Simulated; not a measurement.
Consider a crystal of Lu2Pd2Pb in space group P4/mbm (No. 127), with Lu on 4h; Pd on 4g; Pb on 2a. The cell of Lu2Pd2Pb is invented: species swapped into a database cell of La2MgCu2, with Lu on the La sites, Pb on the Mg sites and Pd on the Cu sites.

Method: DFT PBE, scalar-relativistic, plane waves, PAW. Cutoff 420 eV, Γ-centred mesh, Gaussian smearing, no spin polarisation.

The zero of energy is the elements' standard structures at the same level; no fitted shifts are applied.

Question: Predict the relaxed structure.

Answer:

Space group P4/mbm (No. 127). a = 7.817 Å, b = 7.817 Å, c = 3.585 Å, α = 90.00°, β = 90.00°, γ = 90.00°
```
atom  site  symmetry       x       y       z
  Lu    4h      m.2m  0.1688  0.6688  0.5000
  Pd    4g      m.2m  0.3736  0.8736  0.0000
  Pb    2a     4/m.. 0.0000  0.0000  0.0000
```

Lu has 6 Pd at 2.89–2.94 Å, 4 Pb at 3.41 Å, 3 Lu at 3.59–3.73 Å and 4 Lu at 4.11 Å; around Pd lie 1 Pd at 2.79 Å, 6 Lu at 2.89–2.94 Å, 2 Pb at 3.08 Å and 2 Pd at 3.59 Å; Pb has 4 Pd at 3.08 Å, 8 Lu at 3.41 Å and 2 Pb at 3.59 Å. Another local minimum with the same sites may exist.

Question: And its energy and gap?

Answer: The energy over the elements is −0.80 eV/atom and the gap on the 4×4×8 mesh of the 10-atom cell is 0 eV (a metal). A negative formation energy is needed for stability but isn't enough: competing phases decide.

The last run used Gaussian smearing of 0.10 eV. Spin–orbit coupling, which can matter for Pb, is left out. A structure relaxed within its symmetry needn't be a true minimum.

Wall time of the runs with 10 atoms in the input, where recorded: PBE single point, 1.9 min; PBE cell relaxation (2 runs), 2.4 to 7.8 min each. They ran on one thread of Arm Neoverse V2. Launch command: `dft run input.yaml --threads 1 --pin off --max-ram 2560MiB --backend cpu --events-out ev --progress --plain --runs-dir out`. The times give a sense of scale, and aren't a controlled comparison. The hosts were shared, so the times are rough. The program was a development build.
